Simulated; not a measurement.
Bi2Se2Te (tetradymite) was relaxed with 3 functionals, cell and atoms free, the symmetry of the start kept (meshes: PBE-D3(BJ) 8×8×8, r2SCAN+rVV10 6×6×6, PBE-D4 6×6×6). Spin-unpolarised throughout. Whether this structure exists isn't addressed.

The PBE-D3(BJ) result:
```
Bi Se Te
1.0
     2.11610    1.22173    9.65573
    -2.11610    1.22173    9.65573
     0.00000   -2.44346    9.65573
Bi Se Te
2 2 1
Cartesian
  0.0000 0.0000 11.7633
  0.0000 0.0000 17.2039
  0.0000 0.0000 6.0277
  0.0000 0.0000 22.9395
  0.0000 0.0000 0.0000
```

The symmetry is R-3m (No. 166, trigonal); a = 4.232 Å, c = 28.967 Å in the conventional setting, 29.96 Å³ an atom. Around Bi lie 3 Se at 2.88 Å and 3 Te at 3.23 Å; around Se lie 3 Bi at 2.88 Å; around Te lie 6 Bi at 3.23 Å.

Q: What lattice does PBE-D4 give?

A: a = 4.229 Å, c = 28.941 Å; the volume differs by -0.3 % from PBE-D3(BJ)'s. Bi has 3 Se at 2.88 Å and 3 Te at 3.22 Å; Se has 3 Bi at 2.88 Å; Te has 6 Bi at 3.22 Å.

Q: What lattice does r2SCAN+rVV10 give?

A: a = 4.234 Å, c = 29.792 Å; the volume differs by +2.9 % from PBE-D3(BJ)'s. Around Bi lie 3 Se at 2.87 Å and 3 Te at 3.23 Å; around Se lie 3 Bi at 2.87 Å; around Te lie 6 Bi at 3.23 Å.

Wall-clock times with 5 atoms in the input: PBE band structure, 12 s; PBE-D4 relaxation, 17 s; PBE-D3(BJ) relaxation, 47 s; r2SCAN+rVV10 relaxation, 85 s. They ran on 2 threads of AMD EPYC 7R13 (Zen 3). Each time covers all that its run computed. The hosts were shared, and the program was a development build.
